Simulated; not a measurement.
Relaxed sheet of Sc2CO2 (a trial structure of the M2XT2 hcp type), cell area A = 9.724 Å²:

```yaml
crystal:
  lattice:
    - [3.35082, 0.00000, 0.00000]
    - [-1.67541, 2.90190, 0.00000]
    - [0.00000, 0.00000, 34.00000]
  periodic: [true, true, false]
  atoms:
    - { symbol: Sc, position: [0.33333, 0.66667, 0.53848] }
    - { symbol: Sc, position: [0.66667, 0.33333, 0.46152] }
    - { symbol: C, position: [0.00000, 0.00000, 0.50000] }
    - { symbol: O, position: [0.00000, 0.00000, 0.56007] }
    - { symbol: O, position: [0.00000, 0.00000, 0.43993] }
```

All numbers below come from an electronic-structure code, DFT PBE+D3(BJ), scalar-relativistic, plane waves, PAW. Cutoff 420 eV; k points 9×9×1 on the computed 5-atom cell (Γ-centred); Gaussian smearing, width 0.02 eV; no spin polarisation. No periodic images along c.

Under strain along x with y held, atoms relaxed, stress positive in compression; ΔE is the free energy at this smearing, of which the stress is the derivative:

| strain (%) | σxx (N/m) | σyy (N/m) | ΔE (meV/cell) | thickness (Å) |
| --- | --- | --- | --- | --- |
| -2 | 4.003 | 2.034 | 23.94 | 4.108 |
| +2 | -3.673 | -1.890 | 22.52 | 4.064 |

(1) Which in-plane elastic constants follow from the stresses?

(2) Do the energies agree?

(3) The unstrained thickness between the outer atoms is 4.085 Å. How does it respond?

(4) The gap on the k mesh is 2.078 eV at −2 %, 2.134 eV unstrained and 2.048 eV at +2 %. What is its slope?

Answers

(1) Central differences over Δε = 0.04 give C11 = 191.9 N/m from the stress along the strain and C12 = 98.1 N/m from the stress across it. The sheet is hexagonal, so C22 = C11: Poisson's ratio is C12/C11 = 0.51, Young's modulus (C11² − C12²)/C11 = 142 N/m and the shear modulus (C11 − C12)/2 = 46.9 N/m.

(2) The second difference [ΔE(−ε) + ΔE(+ε)]/(A·ε²) = (23.94 + 22.52) meV/(9.724 Å² × 0.0004) × 16.02 N/m per eV/Å² = 191.4 N/m should equal C11 = 191.9 N/m; they differ by 0.3 %, so the two routes agree. The stress in compression and in tension differ in size because of the third-order constants.

(3) d ln t/dε = (4.064 − 4.108)/(4.085 × 0.04) = -0.27: the sheet thins as it is stretched, as its bonds turn towards the plane.

(4) On the stretched side -43 meV a percent, on the compressed side 28 meV a percent. The slopes differ in sign or size, which suggests that different band extrema set the gap on the two sides.

The sheet resists a change of area much more than a change of shape, hence the large Poisson's ratio of 0.51. This is allowed, since the bulk incompressibility limit doesn't apply to in-plane contraction of a sheet.

Electron counting points to unusual bonding. Two Sc(III) ions supply too few electrons to make closed-shell carbide and oxide ions together, yet the sheet has a gap. Each carbon lies between two oxygens, at distances well beyond a normal C–O single bond. This suggests a weak, electron-rich three-centre O–C–O interaction whose antibonding combination stays empty.

The gap narrows under either sign of strain. Uniaxial strain breaks the threefold symmetry, so it probably splits a degenerate band edge or equivalent valleys, which can lower the gap in both directions; the band characters would be needed to decide.

The elastic constants describe this centrosymmetric arrangement only. Sc2CO2 is known to favour a polar structure with inequivalent oxygens, and positive in-plane stiffness doesn't exclude an instability towards it.

Wall time of the runs with 5 atoms in the input, where recorded: PBE+D3(BJ) cell relaxation, 9.2 s; PBE+D3(BJ) relaxation (3 runs), 36 to 37 s each. They ran on one thread (processor not recorded). This isn't a like-for-like benchmark. The program was a development build.
